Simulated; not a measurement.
**Photoemission of Si(111) with OH**

Wanted: the XPS lines and the band structure of Si(111) with OH.

Program: an electronic-structure code. Level of theory: DFT, PBE, plane-wave PAW, default files, scalar-relativistic. Results are calculated unless marked as measured.

## 1. The structure

The cell holds 36 atoms: 8 H, 4 O and 24 Si. Cell: a = 7.679 Å, b = 7.679 Å, c = 24.634 Å, α = 90.0°, β = 90.0°, γ = 60.0°. It derives from Si. How the cell was made: terminated face; group: OH; share of top atoms: 1; rest: H; oxygen in back bonds: 0; lower face: H. Regions: ad, 8 atoms (4 O and 4 H); L1, 4 atoms (4 Si); L2, 4 atoms (4 Si); L3, 4 atoms (4 Si); mid, 4 atoms (4 Si); rest, 12 atoms (8 Si and 4 H). Vacuum lies along c.

## 2. Relaxation

The cut or typed positions aren't at rest, and spectra shift with geometry, so the relaxation comes first. 12 atoms are held to stand for the bulk. A dipole correction cancels the field between unlike faces.

Contents of input.yaml:

```yaml
crystal:
  lattice:
    - [7.6791796437, 0.0, 0.0]
    - [3.8395898218, 6.6503646517, 0.0]
    - [0.0, 0.0, 24.6337769138]
  atoms:
    - { symbol: H, position: [0.114595574, 0.0, 0.715837323] }
    - { symbol: H, position: [0.614595574, 0.0, 0.715837323] }
    - { symbol: H, position: [0.114595574, 0.5, 0.715837323] }
    - { symbol: H, position: [0.614595574, 0.5, 0.715837323] }
    - { symbol: O, position: [0.0, 0.0, 0.699599455] }
    - { symbol: O, position: [0.5, 0.0, 0.699599455] }
    - { symbol: O, position: [0.0, 0.5, 0.699599455] }
    - { symbol: O, position: [0.5, 0.5, 0.699599455] }
    - { symbol: Si, position: [0.0, 0.0, 0.629776626] }
    - { symbol: Si, position: [0.5, 0.0, 0.629776626] }
    - { symbol: Si, position: [0.0, 0.5, 0.629776626] }
    - { symbol: Si, position: [0.5, 0.5, 0.629776626] }
    - { symbol: Si, position: [0.833333333, 0.333333333, 0.597960434] }
    - { symbol: Si, position: [0.333333333, 0.333333333, 0.597960434] }
    - { symbol: Si, position: [0.833333333, 0.833333333, 0.597960434] }
    - { symbol: Si, position: [0.333333333, 0.833333333, 0.597960434] }
    - { symbol: Si, position: [0.833333333, 0.333333333, 0.502511856] }
    - { symbol: Si, position: [0.333333333, 0.333333333, 0.502511856] }
    - { symbol: Si, position: [0.833333333, 0.833333333, 0.502511856] }
    - { symbol: Si, position: [0.333333333, 0.833333333, 0.502511856] }
    - { symbol: Si, position: [0.166666667, 0.166666667, 0.470695663] }
    - { symbol: Si, position: [0.666666667, 0.166666667, 0.470695663] }
    - { symbol: Si, position: [0.166666667, 0.666666667, 0.470695663] }
    - { symbol: Si, position: [0.666666667, 0.666666667, 0.470695663] }
    - { symbol: Si, position: [0.166666667, 0.166666667, 0.375247085] }
    - { symbol: Si, position: [0.666666667, 0.166666667, 0.375247085] }
    - { symbol: Si, position: [0.166666667, 0.666666667, 0.375247085] }
    - { symbol: Si, position: [0.666666667, 0.666666667, 0.375247085] }
    - { symbol: Si, position: [0.0, 0.0, 0.343430893] }
    - { symbol: Si, position: [0.5, 0.0, 0.343430893] }
    - { symbol: Si, position: [0.0, 0.5, 0.343430893] }
    - { symbol: Si, position: [0.5, 0.5, 0.343430893] }
    - { symbol: H, position: [0.0, 0.0, 0.284162677] }
    - { symbol: H, position: [0.5, 0.0, 0.284162677] }
    - { symbol: H, position: [0.0, 0.5, 0.284162677] }
    - { symbol: H, position: [0.5, 0.5, 0.284162677] }
kpoints:
  mp_grid: { grid: [3, 3, 1] }
scf:
  occupations: { method: fermi_dirac, width: 0.02 }
  n_extra_bands: 25
hamiltonian:
  xc: pbe
  pseudopotentials: { kind: paw }
output:
  forces: true
  write_potential: true
  volumetric_format: []
efield:
  axis: 3
  dipole_correction: true
relax:
  f_tol: 0.03
  max_steps: 70
  constraints: [{ sites: [24, 25, 26, 27, 28, 29, 30, 31, 32, 33, 34, 35] }]
```

The run is started by

```bash
> dft run input.yaml --threads 4 --pin off --max-ram 8192MiB --backend cpu --events-out ev --progress --plain --runs-dir out
```

Numbers of over 12 decimals in the logs are rounded to 6 here.

The log of the run:

```text
scf.n_extra_bands = 25 over 64 filled bands (N_el = 128.0): the run solves 89 bands
Engine: dft, x86_64-unknown-linux-gnu
Pseudopotentials: kind: paw
Pseudopotential: H, paw, valence charge 1, recommended cutoff 420 eV (normal), H.paw
Pseudopotential: O, paw, valence charge 6, recommended cutoff 420 eV (normal), O.paw
Pseudopotential: Si, paw, valence charge 4, recommended cutoff 420 eV (normal), Si.paw
Functional definition: PBE
  parameter kappa = 0.804
  parameter beta = 0.066725
  exchange = pbe_x(kappa = kappa, mu = beta*pi^2/3)
  correlation = pbe_c(beta = beta)
Crystal: 36 atoms, lattice volume = 1258.031 Å³
Basis set: ecut = 420 eV, 24545 PW (Γ), exchange–correlation on 108×108×360 points (8 copies of the dense FFT grid, shifted against one another)
Bands: 89, of which v1, the nominal top of the filled ones, is band 64 counted from 1 (63 counted from 0)
Symmetry: 4 space group operations
Space group: P1 (ITA 1), of the structure as read, at distance tolerance 1.1e-4 Å
k-points: 5 of 9 (time reversal used)
Non-local potential: H, projectors of the file, l = 0: 2, l = 1: 1
Non-local potential: O, projectors of the file, l = 0: 2, l = 1: 2, l = 2: 1
Non-local potential: Si, projectors of the file, l = 0: 2, l = 1: 2, l = 2: 2
PAW form: soft (Blöchl's): semilocal exchange-correlation on the pseudo side does not see the compensation charge
PAW one-centre angular grid: H, 110 points (default); XC on 64 Gauss nodes
PAW one-centre angular grid: O, 110 points (default); XC on 64 Gauss nodes
PAW one-centre angular grid: Si, 110 points (default); XC on 64 Gauss nodes
Initial density: superposition of atomic densities (neutral atoms: chi_scale 0, normalization atom), corrected by the library's trained network
Initial wavefunctions: pseudopotential atomic-orbital guess
Functional: x = pbe(κ = 0.804, μ = 0.219515), c = pbe(β = 0.066725)
SCF iter   1: F=—  HF=-17657.247156 eV  |F-HF|=—  |Δ(HF+E_count)|=         —  Δρ=2.06e-3  dr2=4.60e-1  ethr=1.77e-3  p=-0.165 e·Å  D=-2.37e-2 V/Å  ΔV_dip=0.58 eV  dr2_dipole=5.07e-2  V_vac-E_F(+/−)=4.16/3.57 eV  ⟨swp⟩=8.6  Hψ=2503  notcnv=0  defer=23
efield: sawtooth ramp at fractional position 0.9500 (placed from the atoms, in the widest stretch of the axis that holds none; the zero of the levels goes with the place), width 0.1000; the density the first Hamiltonian is built on has a dipole p = -0.165 e·Å; the dipole correction subtracts the counter field D = -2.37e-2 V/Å, which shifts the + side's vacuum level by +0.58 eV against the − side's; the planar-averaged density in the ramp window peaks in size at 1.3e-5 e/Å³
preconditioner: auto → Resta (q_TF=auto, 1.864 Å⁻¹)  ε∞=3.0  [insulator: Δε(μ)=0.895 eV  Ē_g=8.027 eV  σ=0.020 eV  W_gap=1.00  n_scr=134 (ndim 8)  ℏωp=11.5 eV  f_vac=0.497  D(μ)=0.00/eV (n_scr^D=0)  ε∞_Penn≈3.0  vacuum switching on, ρ_ref=4.7e-3 e/Å³]
SCF iter   2: F=—  HF=-17657.187356 eV  |F-HF|=—  |Δ(HF+E_count)|=   5.98e-2  Δρ=1.04e-3  dr2=4.72e-2  ethr=3.60e-4  p=-0.031 e·Å  D=-4.44e-3 V/Å  ΔV_dip=0.11 eV  dr2_dipole=1.33e-2  V_vac-E_F(+/−)=4.24/4.13 eV  ⟨swp⟩=3.4  Hψ=653  notcnv=0  defer=82
SCF iter   3: F=—  HF=-17657.183687 eV  |F-HF|=—  |Δ(HF+E_count)|=   3.67e-3  Δρ=4.73e-4  dr2=4.05e-3  ethr=3.69e-5  p=-0.088 e·Å  D=-1.27e-2 V/Å  ΔV_dip=0.31 eV  dr2_dipole=1.18e-3  V_vac-E_F(+/−)=4.30/3.99 eV  ⟨swp⟩=3.2  Hψ=566  notcnv=0  defer=82
SCF iter   4: F=—  HF=-17657.184499 eV  |F-HF|=—  |Δ(HF+E_count)|=   8.12e-4  Δρ=2.41e-4  dr2=1.24e-3  ethr=3.17e-6  p=-0.071 e·Å  D=-1.03e-2 V/Å  ΔV_dip=0.25 eV  dr2_dipole=5.22e-5  V_vac-E_F(+/−)=4.29/4.03 eV  ⟨swp⟩=2.6  Hψ=739  notcnv=0  defer=82
SCF iter   5: F=—  HF=-17657.184989 eV  |F-HF|=—  |Δ(HF+E_count)|=   4.90e-4  Δρ=1.09e-4  dr2=1.60e-4  ethr=9.70e-7  p=-0.074 e·Å  D=-1.06e-2 V/Å  ΔV_dip=0.26 eV  dr2_dipole=2.85e-5  V_vac-E_F(+/−)=4.31/4.05 eV  ⟨swp⟩=2.0  Hψ=600  notcnv=0  defer=82
SCF iter   6: F=-17657.185014 eV  HF=-17657.185007 eV  |F-HF|=6.85e-6  |Δ(HF+E_count)|=   1.79e-5  Δρ=3.59e-5  dr2=1.75e-5  ethr=1.76e-8  p=-0.071 e·Å  D=-1.03e-2 V/Å  ΔV_dip=0.25 eV  dr2_dipole=1.22e-7  V_vac-E_F(+/−)=4.31/4.06 eV  ⟨swp⟩=11.0  Hψ=3924  notcnv=0
SCF 1 converged in 6 iterations: F = -17657.185014 eV  dr2 = 1.75e-5
  greatest PAW one-centre occupation: 0.865 electrons in one spin orbital (limit 2), on the O atom at site 7 (counted from 0), in its partial waves of l = 0
relax step   1: F+E_penalty+E_count = -17657.18501354 eV  Δ(F+E_penalty+E_count) = +0.000e0 eV  max|allowed force component| = 8.785e-1 eV/Å  Δτ_max = 0.0000 Å  (6 SCF iters, dr2 threshold 2.25e-5 eV, accepted)
Initial density: handed on by an earlier stage of this run
Initial wavefunctions: those handed on with the density
iter 1 solved again at ethr=6.00e-4 eV; its pass at ethr=3.10e-3 eV (dr2=7.68e-1 eV) is discarded
SCF iter   1: F=—  HF=-17657.403588 eV  |F-HF|=—  |Δ(HF+E_count)|=         —  Δρ=1.17e-2  dr2=7.59e-1  ethr=6.00e-4  p=-0.071 e·Å  D=-1.03e-2 V/Å  ΔV_dip=0.25 eV  dr2_dipole=3.57e-3  V_vac-E_F(+/−)=4.30/4.04 eV  ⟨swp⟩=1.8  Hψ=1853  notcnv=0  defer=80
efield: sawtooth ramp at fractional position 0.9500 (handed on by an earlier solve), width 0.1000; the density the first Hamiltonian is built on has a dipole p = -0.071 e·Å; the dipole correction subtracts the counter field D = -1.03e-2 V/Å, which shifts the + side's vacuum level by +0.25 eV against the − side's; the planar-averaged density in the ramp window peaks in size at 3.0e-6 e/Å³
preconditioner: auto → Resta (q_TF=auto, 1.864 Å⁻¹)  ε∞=3.1  [insulator: Δε(μ)=0.931 eV  Ē_g=8.010 eV  σ=0.020 eV  W_gap=1.00  n_scr=134 (ndim 8)  ℏωp=11.5 eV  f_vac=0.499  D(μ)=0.00/eV (n_scr^D=0)  ε∞_Penn≈3.1  vacuum switching on, ρ_ref=4.7e-3 e/Å³]
SCF iter   2: F=—  HF=-17657.249395 eV  |F-HF|=—  |Δ(HF+E_count)|=   1.54e-1  Δρ=5.73e-3  dr2=1.69e-1  ethr=5.93e-4  p=-0.022 e·Å  D=-3.12e-3 V/Å  ΔV_dip=0.08 eV  dr2_dipole=2.42e-4  V_vac-E_F(+/−)=4.13/4.05 eV  ⟨swp⟩=2.0  Hψ=623  notcnv=0  defer=80
SCF iter   3: F=—  HF=-17657.237191 eV  |F-HF|=—  |Δ(HF+E_count)|=   1.22e-2  Δρ=7.57e-4  dr2=7.06e-3  ethr=1.32e-4  p=0.005 e·Å  D=7.01e-4 V/Å  ΔV_dip=-0.02 eV  dr2_dipole=1.50e-3  V_vac-E_F(+/−)=4.01/4.03 eV  ⟨swp⟩=2.8  Hψ=724  notcnv=0  defer=80
SCF iter   4: F=—  HF=-17657.237961 eV  |F-HF|=—  |Δ(HF+E_count)|=   7.69e-4  Δρ=5.46e-4  dr2=7.30e-3  ethr=5.52e-6  p=0.039 e·Å  D=5.62e-3 V/Å  ΔV_dip=-0.14 eV  dr2_dipole=2.14e-3  V_vac-E_F(+/−)=3.94/4.08 eV  ⟨swp⟩=3.0  Hψ=828  notcnv=0  defer=80
[...]
SCF iter   7: F=-17657.342342 eV  HF=-17657.342342 eV  |F-HF|=1.91e-8  |Δ(HF+E_count)|=   1.52e-7  Δρ=7.90e-7  dr2=2.59e-8  ethr=7.81e-11  p=0.053 e·Å  D=7.63e-3 V/Å  ΔV_dip=-0.19 eV  dr2_dipole=2.70e-9  V_vac-E_F(+/−)=3.84/4.03 eV  ⟨swp⟩=9.4  Hψ=2994  notcnv=0
SCF 9 converged in 7 iterations: F = -17657.342342 eV  dr2 = 2.59e-8
relax step   9: F+E_penalty+E_count = -17657.34234241 eV  Δ(F+E_penalty+E_count) = -3.863e-4 eV  max|allowed force component| = 5.648e-3 eV/Å  Δτ_max = 0.0227 Å  (7 SCF iters, accepted)
NSCF: frozen V_eff on 5 k-points
the band table was solved once a step of the walk had ended and its energy, with any forces and stress, was formed, with the checks that follow a solve (2850 applications of the Hamiltonian). They found nothing against the state; the energy, forces and stress were not computed again (output.eigenvalues in the input reference)
WARN: The output density's exchange-correlation potential varies sharply where the density is thin. Do not read a vacuum level from v_tot or v_xc, or from such a field of the output density. On a cell that repeats whose density bears no net charge and no dipole along the vacuum's axis use v_es (v_loc + v_h of the components); under efield.dipole_correction with no amplitude use v_es + v_field, which holds any externa [...]
SCF converged after 7 iterations
Free energy (F): -17657.342342 eV
Harris-Foulkes:  -17657.342342 eV  (|F-HF|=1.91e-8)
Internal energy: -17657.342342 eV  (E = F + TS)
E sigma→0 (E₀):  -17657.342342 eV
Fermi energy:    0.514286 eV
Dipole field:    D = 0.007598 V/Å  (p = 0.052824 e·Å, saw-weighted, corrected)
Work function:   Φ+ = 3.8409 eV   Φ− = 4.0281 eV
Levels:          The Fermi level and band energies are counted from a zero that moves with the ramp; work functions are not
--- Per-component energies (eV) ---
  E_band       = -779.220670
  E_kinetic    = 1784.580867
  E_local      = -36558.617355  (includes V_loc(G=0)·N_el)
  E_nonlocal   = 828.186062
  E_hartree    = 17482.516970
  E_xc         = -1688.698618
  E_vxc        = -1586.951214  (∫ρ·V_xc dr)
  E_paw        = -12946.310383  (= ΣΔE_a)
  E_vpaw       = -210.766607  (= ΣTr[D̂ρ^β])
  E_aug_tail   = 0.000141  (compensation charges beyond the density's cutoff)
  E_efield     = 0.000201  (sawtooth field / dipole correction)
  E_vefield    = -0.671046  (∫n·V_field dr)
  E_ewald      = 13440.999771
  E_smearing   = -0.000000  (= −TS)
  E_closure    = -0.000000  (closes the sum)
  Σ components = -17657.342342   (vs F -17657.342342, Δ=0.00e0)
--- Forces (eV/Å), atoms counted from 1 ---
  atom   1  H     -0.00369542     0.00092971    -0.00137418
  atom   2  H     -0.00369542     0.00092971    -0.00137418
  atom   3  H     -0.00369542     0.00092971    -0.00137418
  atom   4  H     -0.00369542     0.00092971    -0.00137418
  atom   5  O      0.00287037    -0.00223649     0.00014316
  atom   6  O      0.00287037    -0.00223649     0.00014316
  atom   7  O      0.00287037    -0.00223649     0.00014316
  atom   8  O      0.00287037    -0.00223649     0.00014316
  atom   9  Si    -0.00127806     0.00564756     0.00074998
  atom  10  Si    -0.00127806     0.00564756     0.00074998
  atom  11  Si    -0.00127806     0.00564756     0.00074998
  atom  12  Si    -0.00127806     0.00564756     0.00074998
  atom  13  Si    -0.00004580    -0.00186179     0.00169367
  atom  14  Si    -0.00004580    -0.00186179     0.00169367
  atom  15  Si    -0.00004580    -0.00186179     0.00169367
  atom  16  Si    -0.00004580    -0.00186179     0.00169367
  atom  17  Si    -0.00044162     0.00148216    -0.00121473
  atom  18  Si    -0.00044162     0.00148216    -0.00121473
  atom  19  Si    -0.00044162     0.00148216    -0.00121473
  atom  20  Si    -0.00044162     0.00148216    -0.00121473
  atom  21  Si    -0.00018079    -0.00047294     0.00131381
  atom  22  Si    -0.00018079    -0.00047294     0.00131381
  atom  23  Si    -0.00018079    -0.00047294     0.00131381
  atom  24  Si    -0.00018079    -0.00047294     0.00131381
  atom  25  Si     0.00253602    -0.00375051    -0.07872829
  atom  26  Si     0.00253602    -0.00375051    -0.07872829
  atom  27  Si     0.00253602    -0.00375051    -0.07872829
  atom  28  Si     0.00253602    -0.00375051    -0.07872829
  atom  29  Si    -0.00073382     0.00118266     0.85163469
  atom  30  Si    -0.00073382     0.00118266     0.85163469
  atom  31  Si    -0.00073382     0.00118266     0.85163469
  atom  32  Si    -0.00073382     0.00118266     0.85163469
  atom  33  H      0.00095997    -0.00093262    -0.77419610
  atom  34  H      0.00095997    -0.00093262    -0.77419610
  atom  35  H      0.00095997    -0.00093262    -0.77419610
  atom  36  H      0.00095997    -0.00093262    -0.77419610
  max |Σ_I F_I| component: 8.81e-5 eV/Å
--- Band table (eV; the first three rows and the last of 5) ---
  k-point 0: bands = [... 60 lower, -0.4858, -0.4258, -0.0414, 0.0584, 0.9879, 0.9894, 1.0014, 1.4689, ... 21 higher]
  k-point 1: bands = [... 60 lower, -1.3813, -1.0215, -0.9442, -0.4105, 1.1220, 1.7298, 1.7906, 1.8983, ... 21 higher]
  k-point 2: bands = [... 60 lower, -1.3867, -1.0154, -0.9400, -0.4054, 1.1256, 1.7332, 1.7950, 1.8905, ... 21 higher]
  k-point 4: bands = [... 60 lower, -1.6768, -1.3800, -1.2892, -1.2889, 2.0561, 2.1973, 2.2637, 2.2655, ... 21 higher]
--- Relaxed structure (9 steps of the walk, 8 accepted, 0 SCFs on fresh bases) ---
  F+E_penalty+E_count = -17657.34234241 eV   max|allowed force component| = 5.648e-3 eV/Å
  atoms:
    - { symbol: H, position: [0.055295, 0.048751, 0.718616] }
    - { symbol: H, position: [0.555295, 0.048751, 0.718616] }
    - { symbol: H, position: [0.055295, 0.548751, 0.718616] }
    - { symbol: H, position: [0.555295, 0.548751, 0.718616] }
    - { symbol: O, position: [-0.011148, -0.013059, 0.699692] }
    - { symbol: O, position: [0.488852, -0.013059, 0.699692] }
    - { symbol: O, position: [-0.011148, 0.486941, 0.699692] }
    - { symbol: O, position: [0.488852, 0.486941, 0.699692] }
    - { symbol: Si, position: [-0.00162825, -0.00394123, 0.631363] }
    - { symbol: Si, position: [0.498372, -0.00394123, 0.631363] }
    - { symbol: Si, position: [-0.00162825, 0.496059, 0.631363] }
    - { symbol: Si, position: [0.498372, 0.496059, 0.631363] }
    - { symbol: Si, position: [0.832107, 0.329941, 0.599448] }
    - { symbol: Si, position: [0.332107, 0.329941, 0.599448] }
    - { symbol: Si, position: [0.832107, 0.829941, 0.599448] }
    - { symbol: Si, position: [0.332107, 0.829941, 0.599448] }
    - { symbol: Si, position: [0.833935, 0.332943, 0.503433] }
    - { symbol: Si, position: [0.333935, 0.332943, 0.503433] }
    - { symbol: Si, position: [0.833935, 0.832943, 0.503433] }
    - { symbol: Si, position: [0.333935, 0.832943, 0.503433] }
    - { symbol: Si, position: [0.167228, 0.166338, 0.471057] }
    - { symbol: Si, position: [0.667228, 0.166338, 0.471057] }
    - { symbol: Si, position: [0.167228, 0.666338, 0.471057] }
    - { symbol: Si, position: [0.667228, 0.666338, 0.471057] }
    - { symbol: Si, position: [0.166666667, 0.166667, 0.375247] }
    - { symbol: Si, position: [0.666667, 0.166667, 0.375247] }
    - { symbol: Si, position: [0.166667, 0.666667, 0.375247] }
    - { symbol: Si, position: [0.666667, 0.666667, 0.375247] }
    - { symbol: Si, position: [0.0, 0.0, 0.343431] }
    - { symbol: Si, position: [0.500000, 0.0, 0.343431] }
    - { symbol: Si, position: [-2.7755575615628914e-17, 0.500000, 0.343431] }
    - { symbol: Si, position: [0.500000, 0.500000, 0.343431] }
    - { symbol: H, position: [0.0, 0.0, 0.284162677] }
    - { symbol: H, position: [0.500000, 0.0, 0.284162677] }
    - { symbol: H, position: [-2.7755575615628914e-17, 0.500000, 0.284162677] }
    - { symbol: H, position: [0.500000, 0.500000, 0.284162677] }
```

Elapsed: 85 s, on 4 threads of Intel Xeon at 2.80GHz (Skylake/Cascade Lake), shared host; peak memory 2.4 GiB; 5.2 min of CPU time.

Step by step:

```
step  energy less that of the first step (eV)  largest force component (eV/Å)
   1                                   0.0000                          0.8785
   2                                  -0.0519                          0.6572
   3                                  -0.0849                          0.7151
   4                                  -0.1255                          0.3487
   5                                  -0.1470                          0.2587
   6                                  -0.1569                          0.0097
   7                                  -0.1569                          0.0099
   8                                  -0.1568                          0.0828
   9                                  -0.1573                          0.0056
```

Relaxation step 8 was tried and not accepted.

Forces are held to the 4 operations that the run works with; a distortion that breaks them can't arise in this run.

The atoms that moved most (Å):

| atom | dx | dy | dz | length |
| --- | --- | --- | --- | --- |
| H2 | -0.268 | 0.324 | 0.068 | 0.426 |
| H1 | -0.268 | 0.324 | 0.068 | 0.426 |
| H4 | -0.268 | 0.324 | 0.068 | 0.426 |
| H3 | -0.268 | 0.324 | 0.068 | 0.426 |
| O8 | -0.136 | -0.087 | 0.002 | 0.161 |
| O6 | -0.136 | -0.087 | 0.002 | 0.161 |
| O7 | -0.136 | -0.087 | 0.002 | 0.161 |
| O5 | -0.136 | -0.087 | 0.002 | 0.161 |

This step gave:

| Property | Result |
| --- | --- |
| free energy | -17657.3423 eV |
| Fermi energy | 0.5143 eV |
| symmetry operations | 4 |
| gap on the k-mesh | 0.9294 eV |
| ionisation potential, upper face | 4.296 eV |
| upper vacuum level less the lowest empty level (Kohn–Sham affinity) | 3.367 eV |
| ionisation potential, lower face | 4.484 eV |

The relaxation ends 4.4 meV an atom lower, with a largest force component of 0.0056 eV/Å on the free atoms.

(Continued in part 2 of 5.)

[Logs are printed without paths, hosts, clocks, repeated set-up lines and the standing remarks that a program may print on its own settings, such as how far it seeks lower states.]

[Hosts, paths, dates, database ids (printed as entryN), source tags and the programs' standing remarks are cut or masked in the printed files.]

[Maps of the electrostatic potential energy from the program leave out the sawtooth potential of an applied field or a dipole correction, so their vacuum need not be flat; work functions include it.]
